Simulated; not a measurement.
# BaTiO3 (model cell, started as cubic perovskite with Ti in the octahedra): a soft mode frozen in

Which phase does BaTiO3 (model cell, started as cubic perovskite with Ti in the octahedra) fall into along its unstable mode, and how much energy does it gain?

Calculated with an electronic-structure code; DFT PBEsol, scalar-relativistic, plane waves, PAW; PAW set soft_1.

## (1) The starting structure

It takes space group Pm-3m (No. 221, cubic). Conventional cell: a = 3.970 Å, b = 3.970 Å, c = 3.970 Å, α = 90.00°, β = 90.00°, γ = 90.00°. Ba has 12 O at 2.81 Å nearest. Nearest to Ti lie 6 O at 1.99 Å. Nearest to O lie 2 Ti at 1.99 Å and 4 Ba at 2.81 Å. Farther neighbours and most contacts between anions are not listed.

## (2) Response at finite wavevector

The cell comes from relaxations at this level that are not shown. Stability and thermal properties need the whole zone. Linear response on a 4×4×4 q mesh gives force constants as far as a supercell of that size would, and the tensors from the zone-centre run are typed in so that the long-range dipole term is interpolated apart.

The input, input.yaml:

```yaml
crystal:
  lattice:
    - [3.9701498195, 0.0, 0.0]
    - [0.0, 3.9701498195, 0.0]
    - [0.0, 0.0, 3.9701498195]
  atoms:
    - { symbol: Ba, position: [0.0, 0.0, 0.0] }
    - { symbol: Ti, position: [0.5, 0.5, 0.5] }
    - { symbol: O, position: [0.5, 0.5, 0.0] }
    - { symbol: O, position: [0.5, 0.0, 0.5] }
    - { symbol: O, position: [0.0, 0.5, 0.5] }
kpoints:
  mp_grid: { grid: [8, 8, 8] }
hamiltonian:
  xc: pbesol
  pseudopotentials: { kind: paw, paw: { folder: soft_1 }, xc_functional: pbe }
scf:
  occupations: { method: fixed }
output:
  eigenvalues: true
phonons:
  method: dfpt
  qmesh: [4, 4, 4]
  temperatures: { t_max: 1000, t_step: 50 }
  qpath:
    path:
      - [[0.0, 0.0, 0.0], [0.0, 0.5, 0.0], [0.5, 0.5, 0.0], [0.0, 0.0, 0.0], [0.5, 0.5, 0.5], [0.0, 0.5, 0.0]]
      - [[0.5, 0.5, 0.5], [0.5, 0.5, 0.0]]
    npoints: 10
  non_analytic_term:
    high_frequency_dielectric_tensor: [[6.7286, 0.0, 0.0], [0.0, 6.7286, 0.0], [0.0, 0.0, 6.7286]]
    born_effective_charges:
      - { species: Ba, tensor: [[2.7775, 0.0, 0.0], [0.0, 2.7775, 0.0], [0.0, 0.0, 2.7775]] }
      - { species: Ti, tensor: [[7.3419, 0.0, 0.0], [0.0, 7.3419, 0.0], [0.0, 0.0, 7.3419]] }
      - { species: O, tensor: [[-2.157, 0.0, 0.0], [0.0, -2.157, 0.0], [0.0, 0.0, -5.8054]] }
      - { species: O, tensor: [[-2.157, 0.0, 0.0], [0.0, -5.8054, 0.0], [0.0, 0.0, -2.157]] }
      - { species: O, tensor: [[-5.8054, 0.0, 0.0], [0.0, -2.157, 0.0], [0.0, 0.0, -2.157]] }
    source: "zone-centre run at this cell"
```

Run with:

```sh
$ dft run input.yaml --threads 4 --pin off --max-ram 16384MiB --backend cpu --events-out ev --progress --plain --runs-dir out
```

Numbers of over 12 decimals in the logs are rounded to 6 here.

Log:

```text
Engine: dft, aarch64-unknown-linux-gnu
Pseudopotentials: kind: paw
Pseudopotential: Ba, paw, valence charge 10, recommended cutoff 420 eV (normal), soft_1/Ba.paw
Pseudopotential: Ti, paw, valence charge 12, recommended cutoff 420 eV (normal), soft_1/Ti.paw
Pseudopotential: O, paw, valence charge 6, recommended cutoff 420 eV (normal), soft_1/O.paw
Functional definition: PBEsol
  exchange = pbesol_x
  correlation = pbesol_c
Crystal: 5 atoms, lattice volume = 62.578 Å³
Basis set: ecut = 420 eV, 1237 PW (Γ), exchange–correlation on 54×54×54 points (8 copies of the dense FFT grid, shifted against one another)
Bands: 25, of which v1, the nominal top of the filled ones, is band 20 counted from 1 (19 counted from 0)
Symmetry: 48 space group operations
k-points: 35 of 512
Non-local potential: Ba, projectors of the file, l = 0: 3, l = 1: 2, l = 2: 2, l = 3: 2
Non-local potential: Ti, projectors of the file, l = 0: 3, l = 1: 2, l = 2: 3, l = 3: 1
Non-local potential: O, projectors of the file, l = 0: 2, l = 1: 2, l = 2: 1
PAW form: soft (Blöchl's): semilocal exchange-correlation on the pseudo side does not see the compensation charge
PAW frozen core: Ba, regenerated for the run's functional, and the local potential with it (the file was generated under x = pbe(κ = 0.804, μ = 0.219515), c = pbe(β = 0.066725))
PAW frozen core: Ti, regenerated for the run's functional, and the local potential with it (the file was generated under x = pbe(κ = 0.804, μ = 0.219515), c = pbe(β = 0.066725))
PAW frozen core: O, regenerated for the run's functional, and the local potential with it (the file was generated under x = pbe(κ = 0.804, μ = 0.219515), c = pbe(β = 0.066725))
PAW one-centre angular grid: Ba, 194 points (default); XC on 64 Gauss nodes
PAW one-centre angular grid: Ti, 590 points (default); XC on 64 Gauss nodes
PAW one-centre angular grid: O, 110 points (default); XC on 64 Gauss nodes
Initial density: superposition of atomic densities (chi_scale 0.1, normalization cell, long waves kept (reshape's long-wave potential 0.00 eV rms))
Initial wavefunctions: pseudopotential atomic-orbital guess
Functional: x = pbesol(κ = 0.804, μ = 0.123457), c = pbesol(β = 0.046)
SCF iter   1: F=—  HF=-10028.074330 eV  |F-HF|=—  |Δ(HF+E_count)|=         —  Δρ=5.64e-2  dr2=2.12e0  ethr=3.10e-3  ⟨swp⟩=4.6  Hψ=3362  notcnv=0  defer=80
preconditioner: auto → Resta (q_TF=auto, 2.532 Å⁻¹)  ε∞=5.9  [insulator: Δε(μ)=2.222 eV  Ē_g=11.632 eV  n_scr=18 (ndim 8)  ℏωp=25.7 eV  f_vac=0.000  ε∞_Penn≈5.9]
SCF iter   2: F=—  HF=-10027.687008 eV  |F-HF|=—  |Δ(HF+E_count)|=   3.87e-1  Δρ=2.34e-2  dr2=4.49e-1  ethr=3.10e-3  ⟨swp⟩=2.6  Hψ=1675  notcnv=0  defer=41
SCF iter   3: F=—  HF=-10027.628895 eV  |F-HF|=—  |Δ(HF+E_count)|=   5.81e-2  Δρ=8.75e-3  dr2=4.90e-2  ethr=1.12e-3  ⟨swp⟩=2.0  Hψ=1435  notcnv=0  defer=72
SCF iter   4: F=—  HF=-10027.632284 eV  |F-HF|=—  |Δ(HF+E_count)|=   3.39e-3  Δρ=9.79e-3  dr2=5.97e-2  ethr=1.23e-4  ⟨swp⟩=2.4  Hψ=1655  notcnv=0  defer=75
SCF iter   5: F=—  HF=-10027.621994 eV  |F-HF|=—  |Δ(HF+E_count)|=   1.03e-2  Δρ=1.41e-3  dr2=9.00e-4  ethr=1.23e-4  ⟨swp⟩=2.0  Hψ=1335  notcnv=0  defer=80
SCF iter   6: F=—  HF=-10027.622450 eV  |F-HF|=—  |Δ(HF+E_count)|=   4.56e-4  Δρ=1.87e-4  dr2=2.13e-5  ethr=2.25e-6  ⟨swp⟩=2.1  Hψ=1421  notcnv=0  defer=97
SCF iter   7: F=—  HF=-10027.622461 eV  |F-HF|=—  |Δ(HF+E_count)|=   1.07e-5  Δρ=6.04e-5  dr2=2.00e-6  ethr=5.31e-8  ⟨swp⟩=2.0  Hψ=1357  notcnv=0  defer=39
SCF iter   8: F=—  HF=-10027.622460 eV  |F-HF|=—  |Δ(HF+E_count)|=   2.87e-7  Δρ=9.33e-6  dr2=4.91e-8  ethr=5.01e-9  ⟨swp⟩=2.3  Hψ=1336  notcnv=0  defer=36
SCF iter   9: F=—  HF=-10027.622460 eV  |F-HF|=—  |Δ(HF+E_count)|=   2.27e-8  Δρ=1.96e-6  dr2=2.82e-9  ethr=1.23e-10  ⟨swp⟩=2.1  Hψ=1452  notcnv=0  defer=36
SCF iter  10: F=—  HF=-10027.622460 eV  |F-HF|=—  |Δ(HF+E_count)|=  3.87e-10  Δρ=4.08e-7  dr2=1.06e-10  ethr=7.05e-12  ⟨swp⟩=2.6  Hψ=1479  notcnv=0  defer=36
SCF iter  11: F=-10027.622460 eV  HF=-10027.622460 eV  |F-HF|=0.00e0  |Δ(HF+E_count)|=  3.64e-12  Δρ=6.69e-8  dr2=2.64e-12  ethr=1.00e-12  ⟨swp⟩=10.7  Hψ=5077  notcnv=0
SCF 1 converged in 11 iterations: F = -10027.622460 eV  dr2 = 2.64e-12
  greatest PAW one-centre occupation: 0.998 electrons in one spin orbital (limit 2), on the Ti atom at site 1 (counted from 0), in its partial waves of l = 0
NSCF: frozen V_eff on 35 k-points
NSCF: frozen V_eff on 125 k-points
DFPT response loops at q = (0, 0, 0) (fractional): preconditioner auto → none (the input reference at scf.mixing.eps_inf says where Resta's filter doesn't serve); β = 0.50; Broyden in place of MSR1
NSCF: frozen V_eff on 400 k-points
DFPT response loops at q = (0, 0, 0.25) (fractional): preconditioner auto → Resta (q_TF=auto, 2.532 Å⁻¹)  ε∞=5.7 (no band partly filled); β = 1.00, the filter's whole step (`scf.mixing.beta` (0.50) is not read by the response loops at its default; to damp them type it under 1.00, their step now; it binds the ground state too); Broyden in place of MSR1
NSCF: frozen V_eff on 250 k-points
DFPT response loops at q = (0, 0, -0.5) (fractional): mixed as the last ones told, above
NSCF: frozen V_eff on 640 k-points
DFPT response loops at q = (0, 0.25, 0.25) (fractional): mixed as the last ones told, above
NSCF: frozen V_eff on 400 k-points
DFPT response loops at q = (0, 0.25, -0.5) (fractional): mixed as the last ones told, above
NSCF: frozen V_eff on 250 k-points
DFPT response loops at q = (0, -0.5, -0.5) (fractional): mixed as the last ones told, above
NSCF: frozen V_eff on 1024 k-points
DFPT response loops at q = (0.25, 0.25, 0.25) (fractional): mixed as the last ones told, above
NSCF: frozen V_eff on 640 k-points
DFPT response loops at q = (0.25, 0.25, -0.5) (fractional): mixed as the last ones told, above
NSCF: frozen V_eff on 400 k-points
DFPT response loops at q = (0.25, -0.5, -0.5) (fractional): mixed as the last ones told, above
NSCF: frozen V_eff on 250 k-points
DFPT response loops at q = (-0.5, -0.5, -0.5) (fractional): mixed as the last ones told, above
SCF converged after 11 iterations
Free energy (F): -10027.622460 eV
Harris-Foulkes:  -10027.622460 eV  (|F-HF|=0.00e0)
Internal energy: -10027.622460 eV  (E = F + TS)
E sigma→0 (E₀):  -10027.622460 eV
Fermi energy:    10.471432 eV
--- Per-component energies (eV) ---
  E_band       = -131.058695
  E_kinetic    = 945.867596
  E_local      = -2139.799686  (includes V_loc(G=0)·N_el)
  E_nonlocal   = 310.760499
  E_hartree    = 821.911242
  E_xc         = -527.765352
  E_vxc        = -550.532329  (∫ρ·V_xc dr)
  E_paw        = -6595.139449  (= ΣΔE_a)
  E_vpaw       = -341.179415  (= ΣTr[D̂ρ^β])
  E_aug_tail   = 0.002221  (compensation charges beyond the density's cutoff)
  E_ewald      = -2843.856218
  E_core_change = 0.396686  (= ΣΔE_core)
  E_smearing   = -0.000000  (= −TS)
  E_closure    = -0.000000  (closes the sum)
  Σ components = -10027.622460   (vs F -10027.622460, Δ=0.00e0)
--- Band table (eV; the first three rows and the last of 35) ---
  k-point 0: bands = [... 16 lower, 9.3053, 10.4000, 10.4000, 10.4000, 12.2916, 12.2916, 12.2916, 14.6519, ... 1 higher]
  k-point 1: bands = [... 16 lower, 9.1666, 9.9915, 10.2784, 10.2784, 12.3116, 12.6274, 12.6274, 14.6536, ... 1 higher]
  k-point 2: bands = [... 16 lower, 8.8657, 9.2606, 10.0533, 10.0533, 12.3609, 13.3059, 13.3059, 14.6564, ... 1 higher]
  k-point 34: bands = [... 16 lower, 8.1407, 10.4714, 10.4714, 10.4714, 14.8521, 14.8521, 14.8521, 17.3389, ... 1 higher]
--- Phonons (Γ-DFPT): 4 representative perturbations + reference (Σ response iterations 12) ---
  ASR residual: 1.170e-4 → 0.000e0 eV/Å²; symmetrization residual: 4.756e-6 eV/Å²
  ASR residual per site (eV/Å²): 1.70e-5 9.22e-5 1.17e-4 1.17e-4 1.17e-4
  Γ frequencies (cm⁻¹): -187.83 -187.83 -187.83 0.00 0.00 0.00 172.22 172.22 172.22 280.11 280.11 280.11 466.98 466.98 466.98
--- Phonons (arbitrary-q DFPT): 10 irreducible q on the 4×4×4 mesh ---
  q = [0.0000, 0.0000, 0.0000] (star 1, of the zone-centre solve; hermiticity 1.54e-6, symmetrization 4.66e-13): -187.83 -187.83 -187.83 -0.00 -0.00 -0.00 172.22 172.22 172.22 280.11 280.11 280.11 466.98 466.98 466.98
  q = [0.0000, 0.0000, 0.2500] (star 6, 9 solved perturbations in 1560 linear systems a pass and spin channel, the states on 200 of 512 k-point pairs; hermiticity 1.71e-7, symmetrization 4.98e-14): -164.86 -164.86 83.58 83.58 116.94 181.23 181.23 227.57 303.64 303.65 303.65 453.41 453.41 482.96 664.63
  q = [0.0000, 0.0000, -0.5000] (star 3, 9 solved perturbations in 975 linear systems a pass and spin channel, the states on 125 of 512 k-point pairs; hermiticity 2.56e-7, symmetrization 2.04e-13): -149.96 -149.96 107.84 107.84 151.01 197.43 197.43 275.87 322.03 332.51 332.51 434.18 434.18 520.93 657.61
  q = [0.0000, 0.2500, 0.2500] (star 12, 9 solved perturbations in 2460 linear systems a pass and spin channel, the states on 320 of 512 k-point pairs; hermiticity 5.47e-7, symmetrization 1.82e-14): -144.32 83.30 102.25 121.28 210.14 216.97 242.66 256.29 285.11 317.67 351.79 437.60 457.15 481.50 687.98
  q = [0.0000, 0.2500, -0.5000] (star 12, 15 solved perturbations on 200 of 512 k-point pairs; hermiticity 3.58e-7, symmetrization 3.56e-14): -132.14 106.93 107.37 109.27 237.25 249.71 255.77 288.66 308.58 339.38 394.42 412.94 438.82 499.44 693.02
  q = [0.0000, -0.5000, -0.5000] (star 3, 9 solved perturbations in 975 linear systems a pass and spin channel, the states on 125 of 512 k-point pairs; hermiticity 3.88e-7, symmetrization 2.60e-14): -122.97 106.89 107.84 107.84 202.14 279.05 279.05 346.03 346.03 353.51 397.61 440.22 440.22 463.54 714.25
  q = [0.2500, 0.2500, 0.2500] (star 8, 4 solved perturbations in 1376 linear systems a pass and spin channel, the states on 512 of 512 k-point pairs; hermiticity 3.09e-7, symmetrization 2.85e-13): 102.37 102.37 109.58 210.56 210.56 242.96 247.53 247.53 288.36 364.50 364.50 442.36 442.36 472.01 710.89
  q = [0.2500, 0.2500, -0.5000] (star 12, 9 solved perturbations in 2460 linear systems a pass and spin channel, the states on 320 of 512 k-point pairs; hermiticity 2.13e-7, symmetrization 2.08e-13): 106.56 109.66 120.27 219.19 228.86 231.19 231.37 290.54 352.54 376.37 397.94 416.74 427.64 478.13 719.65
  q = [0.2500, -0.5000, -0.5000] (star 6, 9 solved perturbations in 1560 linear systems a pass and spin channel, the states on 200 of 512 k-point pairs; hermiticity 1.86e-7, symmetrization 1.42e-13): 119.88 120.01 120.01 190.63 224.41 224.41 244.08 378.38 378.38 380.58 386.82 430.45 430.45 443.04 735.55
  q = [-0.5000, -0.5000, -0.5000] (star 1, 4 solved perturbations in 350 linear systems a pass and spin channel, the states on 125 of 512 k-point pairs; hermiticity 8.51e-8, symmetrization 1.16e-13): 131.50 131.50 131.50 177.83 177.83 177.83 361.60 361.60 396.66 396.66 396.66 420.29 420.29 420.29 749.35
  sum rule: each row above includes the acoustic sum rule's correction from the zone centre's row sums; it moved no ω² by more than (1.41 cm⁻¹)²
  mesh force constants: q→R imaginary residual 2.40e-18; ASR residual 1.170e-4 → 0.000e0 eV/Å²; symmetrization residual 7.105e-15 eV/Å²
  interpolated dispersion: 63 rows × 15 modes
  density of states and harmonic sums: on the 16×16×16 q-mesh, interpolated from the force constants of a 4×4×4 supercell (with the dipole–dipole term of supplied tensors)
  largest difference from the sums on the solved wave vectors: F 5.51e-2 eV, S 7.07e-5 and C_V 2.07e-5 eV/K
  zero-point energy: 0.273456 eV/cell   skipped modes (ω ≤ 0): 121, of them read as no rigid motion or as one in doubt: 118 (6.157e-1 modes/cell left out, lowest -187.83 cm⁻¹)   left out of the sums: 4.11e-2 of the cell's modes: C_V's classical limit lies that fraction below 3 k_B per atom; for a crystal, a wire or a layer, F and S can be off by more, and a phonons.interpolated_qmesh denser along its periods is the remedy for the sampling
```

Wall time 12 min (4 threads of Arm Neoverse V1, shared host); peak memory 2.2 GiB; 48 min of CPU time.

This step gave:

| Item | Value |
| --- | --- |
| gap on the k-mesh | 1.820 eV |
| volume per atom | 12.52 Å³ |
| sum-rule residual before enforcement | 1.17e-4 eV/Å² |
| lowest frequency on the path | -187.8 cm⁻¹ |
| point group | m-3m |
| highest frequency on the path or at a solved wavevector | 749.4 cm⁻¹ |
| highest optical mode at the zone centre (no LO-TO term) | 467.0 cm⁻¹ |
| lowest optical zone-centre mode | -187.8 cm⁻¹ |
| lowest mode on the q mesh (acoustic modes at Γ apart) | -187.8 cm⁻¹ |

Frequencies (cm⁻¹) solved at each irreducible wavevector; negative means imaginary. Frequencies by wavevector, by row:

```csv
q in reciprocal lattice units,star,mode 1,mode 2,mode 3,mode 4,mode 13,mode 14,mode 15
0 0 0,1,-187.8,-187.8,-187.8,0,467,467,467
0 0 0.25,6,-164.9,-164.9,83.6,83.6,453.4,483,664.6
0 0 -0.5,3,-150,-150,107.8,107.8,434.2,520.9,657.6
0 0.25 0.25,12,-144.3,83.3,102.2,121.3,457.1,481.5,688
0 0.25 -0.5,12,-132.1,106.9,107.4,109.3,438.8,499.4,693
0 -0.5 -0.5,3,-123,106.9,107.8,107.8,440.2,463.5,714.2
0.25 0.25 0.25,8,102.4,102.4,109.6,210.6,442.4,472,710.9
0.25 0.25 -0.5,12,106.6,109.7,120.3,219.2,427.6,478.1,719.6
0.25 -0.5 -0.5,6,119.9,120,120,190.6,430.4,443,735.5
-0.5 -0.5 -0.5,1,131.5,131.5,131.5,177.8,420.3,420.3,749.4
```

Interpolated from a 4×4×4 q mesh, with the LO-TO term (at Γ the limit along the path; where Γ stands inside the path, tables give the limit on arrival). The phonon branches at the labelled points (cm⁻¹):

```csv
point,branch 1,branch 2,branch 3,branch 4,branch 12,branch 13,branch 14,branch 15
Γ,-188,-188,0,0,450,467,467,660
halfway,-165,-165,84,84,453,453,483,665
X,-150,-150,108,108,434,434,521,658
halfway,-132,107,107,109,413,439,499,693
M,-123,107,108,108,440,440,464,714
halfway,-144,83,102,121,438,457,482,688
Γ,-188,-188,0,0,450,467,467,660
halfway,102,102,110,211,442,442,472,711
R,132,132,132,178,420,420,420,749
halfway,107,110,120,219,417,428,478,720
X,-150,-150,108,108,434,434,521,658
jump to R,132,132,132,178,420,420,420,749
halfway,120,120,120,191,430,430,443,736
M,-123,107,108,108,440,440,464,714
```

Symmetry leaves 10 wavevectors to solve. The lowest mode among them, the acoustic zeros apart, lies at Γ and is imaginary, 187.8i cm⁻¹, so the energy falls along it.

## (3) The mode frozen in, largest atomic shift 0 Å

The mode followed lies at q = (0, 0, -0.5) with frequency 150.0i cm⁻¹ and is 2-fold degenerate, one of the unstable modes though not the softest. At small amplitude the distorted cell has space group no. 11 by a symmetry search on the positions. The undistorted cell that holds it gives the zero of energy on the same k mesh.

System of this step: BaTiO3 (model cell, started as cubic perovskite with Ti in the octahedra). The structure is cubic, space group Pm-3m (No. 221). Conventional cell: a = 3.970 Å, b = 3.970 Å, c = 3.970 Å, α = 90.00°, β = 90.00°, γ = 90.00°. Ba has 12 O at 2.81 Å nearest. Nearest to Ti lie 6 O at 1.99 Å. Nearest to O lie 2 Ti at 1.99 Å and 4 Ba at 2.81 Å. Nearest to O lie 2 Ti at 1.99 Å and 4 Ba at 2.81 Å. Farther neighbours and most contacts between anions are not listed.

The input, input.yaml:

```yaml
crystal:
  lattice:
    - [3.9701498195, 0.0, 0.0]
    - [0.0, 3.9701498195, 0.0]
    - [0.0, 0.0, 7.940299639]
  atoms:
    - { symbol: Ba, position: [0.0, 0.0, 0.0] }
    - { symbol: Ba, position: [0.0, 0.0, 0.5] }
    - { symbol: Ti, position: [0.5, 0.5, 0.25] }
    - { symbol: Ti, position: [0.5, 0.5, 0.75] }
    - { symbol: O, position: [0.5, 0.5, 0.0] }
    - { symbol: O, position: [0.5, 0.5, 0.5] }
    - { symbol: O, position: [0.5, 0.0, 0.25] }
    - { symbol: O, position: [0.5, 0.0, 0.75] }
    - { symbol: O, position: [0.0, 0.5, 0.25] }
    - { symbol: O, position: [0.0, 0.5, 0.75] }
kpoints:
  mp_grid: { grid: [6, 6, 4] }
hamiltonian:
  xc: pbesol
  pseudopotentials: { kind: paw, paw: { folder: soft_1 }, xc_functional: pbe }
scf:
  occupations: { method: gaussian, width: 0.02 }
output:
  forces: true
  stress: true
  eigenvalues: true
```

Log:

```text
[...]
Crystal: 10 atoms, lattice volume = 125.156 Å³
Basis set: ecut = 420 eV, 2459 PW (Γ), exchange–correlation on 54×54×108 points (8 copies of the dense FFT grid, shifted against one another)
Bands: 50, of which v1, the nominal top of the filled ones, is band 40 counted from 1 (39 counted from 0)
Symmetry: 32 space group operations
[...]
k-points: 30 of 144
[...]
k-point 0: bands = [... 36 lower, 9.8012, 10.4001, 10.4001, 10.4001, 12.2910, 12.2910, 12.2910, 12.4325, ... 4 higher]
  k-point 1: bands = [... 36 lower, 9.8698, 9.9916, 10.2786, 10.2786, 12.3110, 12.4110, 12.6269, 12.6269, ... 4 higher]
  k-point 2: bands = [... 36 lower, 10.0535, 10.0535, 10.0535, 10.0535, 12.3602, 12.3602, 13.3053, 13.3053, ... 4 higher]
  k-point 29: bands = [... 36 lower, 9.9558, 9.9558, 10.4465, 10.4465, 14.4747, 14.4747, 14.4747, 14.4747, ... 4 higher]
[key lines of the parts left out:]
SCF converged after 8 iterations
Free energy (F): -20055.244328 eV
Fermi energy:    11.381322 eV
P = ⅓ Tr σ = 0.0044 GPa (0.044 kbar)
```

Elapsed: 4.2 s, on 4 threads; peak memory 0.54 GiB.

Numbers from this step:

```yaml
pressure: 0.004411 GPa
gap_on_the_k_mesh: 1.819 eV
energy_from_the_undistorted_cell: 0 meV/atom
```

At this level the gap is 1.82 eV on the k-mesh of the self-consistent run, which can miss the band edges.

(Continued in part 2 of 3.)

[Logs are printed without paths, hosts, clocks, repeated set-up lines and the standing remarks that a program may print on its own settings, such as how far it seeks lower states.]

[Hosts, paths, dates, database ids (printed as entryN), source tags and the programs' standing remarks are cut or masked in the printed files.]
